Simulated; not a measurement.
Theory: DFT PBE, scalar-relativistic, plane waves, PAW. All cells share a 420 eV cutoff and Γ-centred k meshes spaced about 0.3 Å⁻¹ or finer (0.25 for metals, 2π included). These runs have no spin polarisation.

A search over trial structures of Ni3RuN3 gave this relaxed cell.

```xyz
7
Lattice="3.7436 0.0000 0.0000 0.0000 3.7436 0.0000 0.0000 0.0000 5.1483" Properties=species:S:1:pos:R:3 pbc="T T T"
Ni    0.0000    1.8718    2.3505
Ni    1.8718    0.0000    2.3505
Ni    1.8718    1.8718    4.2349
Ru    0.0000    0.0000    0.2176
N     0.0000    1.8718    4.3439
N     1.8718    0.0000    4.3439
N     0.0000    0.0000    2.0913
```

**Question.** Is this structure dynamically stable?

**Answer.** As far as tested, yes. The phonons on a 2×2×1 q mesh of the computed 7-atom cell show no imaginary mode. (Phonon run: 8×8×6 k mesh, Gaussian smearing of 0.10 eV.) After random moves of the atoms it relaxes back. The optical modes at Γ run from 111 to 675 cm⁻¹, and the highest mode on the mesh lies at 723 cm⁻¹. Ni on a site of symmetry 2mm is surrounded by 3 N at 1.89–1.99 Å, 6 Ni at 2.65–2.66 Å and 2 Ru at 2.84 Å; around Ni on a site of symmetry 4mm lie 4 N at 1.87 Å, 4 Ni at 2.66 Å and 4 Ru at 2.88 Å; Ru has 1 N at 1.87 Å, 4 N at 2.13 Å and 8 Ni at 2.84–2.88 Å; around N on a site of symmetry 2mm lie 2 Ni at 1.87 Å, 1 Ni at 1.99 Å and 2 Ru at 2.13 Å; 1 more site not described.

Spin polarisation was left out, though Ni can carry moments; a magnetic state may lie lower. Phonons of metals hang on the k mesh and the smearing.

Wall-clock times, where recorded: PBE cell relaxation (7 atoms), 2.5 min on one thread; PBE phonon run, 10 min on 3 threads. They ran on Arm Neoverse V2. Launch command of the longer: `dft run input.yaml --threads 3 --pin off --max-ram 7680MiB --backend cpu --events-out ev --progress --plain --runs-dir out`. This isn't a like-for-like benchmark. The hosts were shared, so the times are rough. The program was a development build.
